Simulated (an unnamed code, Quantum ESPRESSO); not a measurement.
# K(100), 5 layers against a metal electrode, part 4 of 5

Aim: potential against charge for K(100), 5 layers facing a metal electrode, and the capacitance that follows.

Quantum ESPRESSO 7.5; plane-wave DFT, PBEsol, GBRV ultrasoft pseudopotentials; geometry by the unnamed code with PAW datasets.

So far. Step 8 (SCF with pw.x: charge 0.1641 e): The electrode's potential over the Fermi level goes from 4.316 to 6.734 eV, the far face's from 2.240 to 2.249 eV. Step 8 (SCF with pw.x: charge 0.1641 e): Gauss's law asks for a slope of 180.95 q/A = 1.086 eV/Å in the gap; the run gives 1.088.

## 10. SCF with pw.x: constant Fermi level -3.0 eV

GC-SCF turns the question round: the Fermi level is set (gcscf_mu, against the electrode) and the charge is found.

File mu0.in:

```
&control
  prefix = 'mu0'
  outdir = './out'
  pseudo_dir = './pseudo'
  calculation = 'scf'
  tprnfor = .true.
/
&system
  ibrav = 0
  nat = 5
  ntyp = 1
  ecutwfc = 40
  ecutrho = 200
  occupations = 'smearing'
  smearing = 'mv'
  degauss = 0.02
  assume_isolated = 'esm'
  esm_bc = 'bc3'
  lgcscf = .true.
  gcscf_mu = -3.0
  gcscf_conv_thr = 0.001
/
&electrons
  conv_thr = 1e-09
  mixing_beta = 0.2
  electron_maxstep = 160
  mixing_mode = 'TF'
  diagonalization = 'rmm-davidson'
  diago_rmm_conv = .false.
  diago_full_acc = .true.
/
ATOMIC_SPECIES
  K   39.0983  k_pbesol_v1.4.uspp.F.UPF
CELL_PARAMETERS angstrom
  5.23000000000000 0.00000000000000 0.00000000000000
  0.00000000000000 5.23000000000000 0.00000000000000
  0.00000000000000 0.00000000000000 25.46000000000000
ATOMIC_POSITIONS crystal
  K   0.000000000000 0.000000000000 -0.146794524654
  K   0.500000000000 0.500000000000 -0.044084391054
  K   0.000000000000 0.000000000000 0.058625742446
  K   0.500000000000 0.500000000000 0.158032341725
  K   0.000000000000 0.000000000000 0.264626417819
K_POINTS automatic
  4 4 1 0 0 0
```

The run is started by

```bash
$ OMP_NUM_THREADS=1 mpirun -n 4 pw.x -nk 1 -in mu0.in > mu0.out
```

The log of the run:

```text
[banner, memory and clock lines left out]
Program PWSCF v.7.5 starts
[citation notice left out]

[...]
Message from routine iosys:
[...]
Message from routine setup:
[...]
bravais-lattice index     =            0
     lattice parameter (alat)  =       9.8833  a.u.
     unit-cell volume          =    4699.5728 (a.u.)^3
     number of atoms/cell      =            5
     number of atomic types    =            1
     number of electrons       =        45.00
     number of Kohn-Sham states=           28
     kinetic-energy cutoff     =      40.0000  Ry
     charge density cutoff     =     200.0000  Ry
     scf convergence threshold =      1.0E-09
     mixing beta               =       0.2000
     number of iterations used =            8  TF        mixing
     Exchange-correlation= SLA  PW   PSX  PSC
                           (   1   4  10   8   0   0   0)

     Effective Screening Medium Method
     Boundary Conditions: Vacuum-Slab-Metal
     total charge in unit cell        =   0.0000
     grid points for fit at edges     =        4

     >>>>> Grand-Canonical SCF is activated <<<<<
     Initial Total Charge  =     0.000000 e
     Target Fermi Energy   =    -3.000000 eV
     Thr. of Fermi Energy  =     0.001000 eV
     Wave-shift of Kerker  =     0.400000 bohr^-1
     Wave-shift of Hartree =     1.500000 bohr^-1
     Mixing Rate of Fermi  =     0.050000

[...]
PseudoPot. # 1 for K  read from file:
     ./pseudo/k_pbesol_v1.4.uspp.F.UPF
     Pseudo is Ultrasoft + core correction, Zval =  9.0
     Generated by new atomic code, or converted to UPF format
     Using radial grid of  841 points,  6 beta functions with:
                l(1) =   0
                l(2) =   0
                l(3) =   1
                l(4) =   1
                l(5) =   2
                l(6) =   2
     Q(r) pseudized with  6 coefficients,  rinner =    1.500   1.500   1.500
                                                       1.500   1.500

     atomic species   valence    mass     pseudopotential
     K                 9.00    39.09830     K ( 1.00)

      8 Sym. Ops. (no inversion) found

[...]
number of k points=     6  Marzari-Vanderbilt smearing, width (Ry)=  0.0200
[...]
Dense  grid:   224533 G-vectors     FFT dimensions: (  45,  45, 225)

     Smooth grid:   160589 G-vectors     FFT dimensions: (  40,  40, 200)

     Initial potential from superposition of free atoms

     starting charge      42.4817, renormalised to      45.0000

     negative rho (up, down):  2.179E-04 0.000E+00
     Starting wfcs are   40 randomized atomic wfcs

     Self-consistent Calculation

     iteration #  1     ecut=    40.00 Ry     beta= 0.20
     Davidson diagonalization with overlap
     c_bands:  1 eigenvalues not converged
     ethr =  1.00E-05,  avg # of iterations =102.8

     negative rho (up, down):  3.361E-04 0.000E+00

     total energy              =    -284.90244844 Ry
     estimated scf accuracy    <       0.44094222 Ry

     total charge of GC-SCF    =       0.01528179 e
     the Fermi energy          =      -1.38954891 eV
                        (error :       1.61045109 eV)

     iteration #  2     ecut=    40.00 Ry     beta= 0.20
[...]
negative rho (up, down):  1.230E-03 0.000E+00

[...]
total energy              =    -284.41466297 Ry
     estimated scf accuracy    <       0.26710939 Ry

     total charge of GC-SCF    =       0.03488501 e
     the Fermi energy          =      -2.37093415 eV
                        (error :       0.62906585 eV)

     iteration #  3     ecut=    40.00 Ry     beta= 0.20
     RMM-DIIS diagonalization
     c_bands:  1 eigenvalues not converged
     c_bands:  4 eigenvalues not converged
     c_bands:  1 eigenvalues not converged
     c_bands:  3 eigenvalues not converged
     c_bands:  4 eigenvalues not converged
     c_bands:  4 eigenvalues not converged
[...]
negative rho (up, down):  1.193E-03 0.000E+00

[...]
total energy              =    -284.54110073 Ry
     estimated scf accuracy    <       0.03768301 Ry

     total charge of GC-SCF    =       0.03846440 e
     the Fermi energy          =      -2.06006834 eV
                        (error :       0.93993166 eV)

     iteration #  4     ecut=    40.00 Ry     beta= 0.20
     RMM-DIIS diagonalization
[...]
negative rho (up, down):  8.479E-04 0.000E+00

[...]
total energy              =    -284.53972330 Ry
     estimated scf accuracy    <       0.02130838 Ry

     total charge of GC-SCF    =       0.03551823 e
     the Fermi energy          =      -3.01958518 eV
                        (error :       0.01958518 eV)

     iteration #  5     ecut=    40.00 Ry     beta= 0.20
[...]
negative rho (up, down):  9.707E-04 0.000E+00

[...]
total energy              =    -284.59365470 Ry
     estimated scf accuracy    <       0.01744031 Ry

     total charge of GC-SCF    =       0.03285322 e
     the Fermi energy          =      -3.54895155 eV
                        (error :       0.54895155 eV)

     iteration #  6     ecut=    40.00 Ry     beta= 0.20
     RMM-DIIS diagonalization
[...]
negative rho (up, down):  1.144E-03 0.000E+00

[...]
total energy              =    -284.53594261 Ry
     estimated scf accuracy    <       0.01152135 Ry

     total charge of GC-SCF    =       0.03345022 e
     the Fermi energy          =      -3.31374705 eV
                        (error :       0.31374705 eV)

[...]
iteration # 22     ecut=    40.00 Ry     beta= 0.20
     RMM-DIIS diagonalization
     c_bands:  1 eigenvalues not converged
[...]
negative rho (up, down):  5.112E-05 0.000E+00

[...]
total energy              =    -284.56239738 Ry
     estimated scf accuracy    <          3.2E-09 Ry

     total charge of GC-SCF    =       0.03235188 e
     the Fermi energy          =      -3.00008424 eV
                        (error :       0.00008424 eV)

     iteration # 23     ecut=    40.00 Ry     beta= 0.20
     RMM-DIIS diagonalization
     c_bands:  2 eigenvalues not converged
     c_bands:  1 eigenvalues not converged
[...]
negative rho (up, down):  4.393E-05 0.000E+00

[...]
total energy              =    -284.56241355 Ry
     estimated scf accuracy    <          1.6E-09 Ry

     total charge of GC-SCF    =       0.03234564 e
     the Fermi energy          =      -3.00026323 eV
                        (error :       0.00026323 eV)

     iteration # 24     ecut=    40.00 Ry     beta= 0.20
     RMM-DIIS diagonalization
     c_bands:  1 eigenvalues not converged
[...]
negative rho (up, down):  3.616E-05 0.000E+00

[...]
total energy              =    -284.56243518 Ry
     estimated scf accuracy    <          1.2E-09 Ry

     total charge of GC-SCF    =       0.03233510 e
     the Fermi energy          =      -3.00026643 eV
                        (error :       0.00026643 eV)

     iteration # 25     ecut=    40.00 Ry     beta= 0.20
[...]
c_bands:  1 eigenvalues not converged
[...]
negative rho (up, down):  9.635E-06 0.000E+00

[...]
End of self-consistent calculation

          k = 0.0000 0.0000 0.0000 ( 20033 PWs)   bands (ev):

   -35.3703 -35.3382 -34.9212 -34.9189 -34.8395 -18.9117 -18.8867 -18.8867
   -18.8827 -18.8553 -18.8553 -18.4618 -18.4588 -18.4573 -18.4573 -18.4515
   -18.4515 -18.3816 -18.3648 -18.3648  -4.9723  -4.5198  -3.7655  -2.9172
    -2.1070  -1.3129  -1.1518  -1.1001

          k = 0.0000 0.2500 0.0000 ( 20044 PWs)   bands (ev):

   -35.3702 -35.3381 -34.9210 -34.9187 -34.8395 -18.9112 -18.8924 -18.8862
   -18.8823 -18.8611 -18.8547 -18.4664 -18.4642 -18.4586 -18.4549 -18.4543
   -18.4510 -18.3786 -18.3690 -18.3666  -4.5839  -4.1461  -3.4122  -2.5891
    -2.0096  -1.7961  -1.6446  -1.0371

[...]
the Fermi energy is    -3.0002 ev

!    total energy              =    -284.56264620 Ry
     estimated scf accuracy    <          9.1E-10 Ry

!    total charge of GC-SCF    =       0.03226972 e
     smearing contrib. (-TS)   =      -0.00209311 Ry
     internal energy E=F+TS    =    -284.56055308 Ry

     The total energy is F=E-TS. E is the sum of the following terms:
     one-electron contribution =   -9153.65005435 Ry
     hartree contribution      =    4570.46141666 Ry
     xc contribution           =     -44.11697565 Ry
     ewald contribution        =    4342.75217560 Ry
     pot.stat. contrib. (-muN) =      -0.00711534 Ry

     convergence has been achieved in  25 iterations

     negative rho (up, down):  9.635E-06 0.000E+00

     Forces acting on atoms (cartesian axes, Ry/au):

     atom    1 type  1   force =     0.00000000    0.00000000    0.00007361
     atom    2 type  1   force =     0.00000000    0.00000000    0.00194734
     atom    3 type  1   force =     0.00000000    0.00000000   -0.00068465
     atom    4 type  1   force =     0.00000000    0.00000000   -0.00053893
     atom    5 type  1   force =     0.00000000    0.00000000   -0.00064344

     Total force =     0.002230     Total SCF correction =     0.000048

[...]
```

Numbers from this step:

| Item | Value |
| --- | --- |
| Fermi energy | -3.000 eV |
| charge found by GC-SCF | 0.03227 e |
| vacuum line at the lower end of the cell, over the Fermi level | 2.241 eV |
| slope of the potential above | 0.2149 eV/Å |
| vacuum line at the upper end of the cell, over the Fermi level | 3.001 eV |

Electrostatic potential energy of an electron; zero at the Fermi level. Potential energy, planar mean against z:

```csv
z (Å),"potential energy, planar mean (eV)"
-12.5,2.24
-12.0,2.24
-11.5,2.24
-11.0,2.24
-10.5,2.24
-10.0,2.24
-9.5,2.24
-9.0,2.24
-8.5,2.23
-8.0,2.23
-7.5,2.22
-7.0,2.19
-6.5,2.13
-6.0,2.01
-5.5,1.77
-5.0,1.28
-4.5,0.0445
-4.0,-3.72
-3.5,-3.92
-3.0,-0.0842
-2.5,0.951
-2.0,0.516
-1.5,-2.55
-1.0,-4.36
-0.5,-0.566
0.0,1.00
0.5,0.871
1.0,-1.42
1.5,-4.51
2.0,-1.38
2.5,0.790
3.0,0.766
3.5,-1.32
4.0,-4.61
4.5,-1.67
5.0,0.832
5.5,1.07
6.0,0.00308
6.5,-3.91
7.0,-3.80
7.5,0.00109
8.0,1.24
8.5,1.75
9.0,2.05
9.5,2.24
10.0,2.39
10.5,2.51
11.0,2.63
11.5,2.74
12.0,2.84
12.5,2.95
```

Gauss's law asks for a slope of 180.95 q/A = 0.213 eV/Å in the gap; the run gives 0.215.

## 11. Ground state: constant Fermi level -4.0 eV

mu1.in, as its differences from the input of step 10:

```diff
@@ -1,3 +1,3 @@
 &control
-  prefix = 'mu0'
+  prefix = 'mu1'
   outdir = './out'
@@ -19,3 +19,3 @@
   lgcscf = .true.
-  gcscf_mu = -3.0
+  gcscf_mu = -4.0
   gcscf_conv_thr = 0.001
```

The run is started by

```bash
$ OMP_NUM_THREADS=1 mpirun -n 4 pw.x -nk 1 -in mu1.in > mu1.out
```

The log of the run:

```text
[banner, memory and clock lines left out]
Program PWSCF v.7.5 starts
[...]
Message from routine iosys:
[...]
Message from routine setup:
[...]
number of electrons       =        45.00
     number of Kohn-Sham states=           28
     kinetic-energy cutoff     =      40.0000  Ry
     charge density cutoff     =     200.0000  Ry
[...]
number of k points=     6  Marzari-Vanderbilt smearing, width (Ry)=  0.0200
[...]
Dense  grid:   224533 G-vectors     FFT dimensions: (  45,  45, 225)
[...]
negative rho (up, down):  2.179E-04 0.000E+00
     Starting wfcs are   40 randomized atomic wfcs
[...]
negative rho (up, down):  3.033E-04 0.000E+00
[...]
estimated scf accuracy    <       0.44222582 Ry
[...]
the Fermi energy          =      -1.43954891 eV
[...]
negative rho (up, down):  1.262E-03 0.000E+00
[...]
estimated scf accuracy    <       0.26761746 Ry
[...]
the Fermi energy          =      -2.93060103 eV
[...]
negative rho (up, down):  1.220E-03 0.000E+00
[...]
estimated scf accuracy    <       0.04411692 Ry
[...]
the Fermi energy          =      -2.50400371 eV
[...]
negative rho (up, down):  8.659E-04 0.000E+00
[...]
estimated scf accuracy    <       0.02398896 Ry
[...]
the Fermi energy          =      -3.73618816 eV
[...]
negative rho (up, down):  8.233E-04 0.000E+00
[...]
estimated scf accuracy    <       0.01670293 Ry
[...]
the Fermi energy          =      -4.37903087 eV
[...]
negative rho (up, down):  1.085E-03 0.000E+00
[...]
estimated scf accuracy    <       0.01432232 Ry
[...]
the Fermi energy          =      -4.33532696 eV
[...]
negative rho (up, down):  1.055E-03 0.000E+00
[...]
estimated scf accuracy    <       0.00146622 Ry
[...]
the Fermi energy          =      -4.00310897 eV
[...]
negative rho (up, down):  8.004E-04 0.000E+00
[...]
estimated scf accuracy    <       0.00050395 Ry
[...]
the Fermi energy          =      -3.93103913 eV
[...]
negative rho (up, down):  6.125E-04 0.000E+00
[...]
estimated scf accuracy    <       0.00030726 Ry
[...]
the Fermi energy          =      -4.12247501 eV
[...]
negative rho (up, down):  4.727E-04 0.000E+00
[...]
estimated scf accuracy    <       0.00028378 Ry
[...]
the Fermi energy          =      -3.97265367 eV
[...]
negative rho (up, down):  4.139E-04 0.000E+00
[...]
estimated scf accuracy    <       0.00002430 Ry
[...]
the Fermi energy          =      -3.99749009 eV
[...]
negative rho (up, down):  2.688E-04 0.000E+00
[...]
estimated scf accuracy    <       0.00001421 Ry
[...]
the Fermi energy          =      -3.96090366 eV
[...]
negative rho (up, down):  2.255E-04 0.000E+00
[...]
estimated scf accuracy    <       0.00000704 Ry
[...]
the Fermi energy          =      -4.00859616 eV
[...]
negative rho (up, down):  1.175E-04 0.000E+00
[...]
estimated scf accuracy    <       0.00000266 Ry
[...]
the Fermi energy          =      -3.98974225 eV
[...]
negative rho (up, down):  6.852E-05 0.000E+00
[...]
estimated scf accuracy    <       0.00000075 Ry
[...]
the Fermi energy          =      -3.99247413 eV
[...]
negative rho (up, down):  5.920E-05 0.000E+00
[...]
estimated scf accuracy    <       0.00000042 Ry
[...]
the Fermi energy          =      -3.98869715 eV
[...]
negative rho (up, down):  1.580E-05 0.000E+00
[...]
estimated scf accuracy    <       0.00000023 Ry
[...]
the Fermi energy          =      -3.99137719 eV
[...]
negative rho (up, down):  6.043E-06 0.000E+00
[...]
estimated scf accuracy    <       0.00000010 Ry
[...]
the Fermi energy          =      -3.99375456 eV
[...]
negative rho (up, down):  3.512E-06 0.000E+00
[...]
estimated scf accuracy    <       0.00000005 Ry
[...]
the Fermi energy          =      -3.99478241 eV
[...]
negative rho (up, down):  2.077E-06 0.000E+00
[...]
estimated scf accuracy    <       0.00000003 Ry
[...]
the Fermi energy          =      -3.99566371 eV
[...]
negative rho (up, down):  1.634E-06 0.000E+00
[...]
estimated scf accuracy    <       0.00000002 Ry
[...]
the Fermi energy          =      -3.99698972 eV
[...]
negative rho (up, down):  1.010E-06 0.000E+00
[...]
estimated scf accuracy    <       0.00000001 Ry
[...]
the Fermi energy          =      -3.99712499 eV
[...]
negative rho (up, down):  1.070E-06 0.000E+00
[...]
estimated scf accuracy    <          5.5E-09 Ry
[...]
the Fermi energy          =      -3.99824794 eV
[...]
negative rho (up, down):  1.423E-06 0.000E+00
[...]
estimated scf accuracy    <          4.0E-09 Ry
[...]
the Fermi energy          =      -3.99877175 eV
[...]
negative rho (up, down):  1.924E-06 0.000E+00
[...]
estimated scf accuracy    <          1.8E-09 Ry
[...]
the Fermi energy          =      -3.99930966 eV
[...]
negative rho (up, down):  3.359E-06 0.000E+00
[...]
estimated scf accuracy    <          1.2E-09 Ry
[...]
the Fermi energy          =      -3.99955215 eV
[...]
negative rho (up, down):  1.696E-05 0.000E+00
[...]
the Fermi energy is    -3.9998 ev
!    total energy              =    -284.56563128 Ry
     estimated scf accuracy    <          6.3E-10 Ry
!    total charge of GC-SCF    =       0.07058326 e
     smearing contrib. (-TS)   =      -0.00207969 Ry
     internal energy E=F+TS    =    -284.56355160 Ry
[...]
one-electron contribution =   -9150.33475507 Ry
     hartree contribution      =    4567.14885822 Ry
     xc contribution           =     -44.10907925 Ry
     ewald contribution        =    4342.75217560 Ry
[...]
convergence has been achieved in  27 iterations
     negative rho (up, down):  1.696E-05 0.000E+00
[...]
Total force =     0.002253     Total SCF correction =     0.000088
[...]
```

Read from the output:

```
Fermi energy                                                   : -4.000 eV
charge found by GC-SCF                                         : 0.07058 e
slope of the potential above                                   : 0.4684 eV/Å
vacuum line at the upper end of the cell, over the Fermi level : 4.001 eV
```

Gauss's law asks for a slope of 180.95 q/A = 0.467 eV/Å in the gap; the run gives 0.468.

[end of part 4 of 5]

[Logs are printed without paths, hosts, clocks, repeated set-up lines and the standing remarks that a program may print on its own settings, such as how far it seeks lower states.]

[Hosts, paths, dates, database ids (printed as entryN), source tags and the programs' standing remarks are cut or masked in the printed files.]

[Maps of the electrostatic potential energy from the unnamed code leave out the sawtooth potential of an applied field or a dipole correction, so their vacuum need not be flat; planar profiles and work functions include it.]
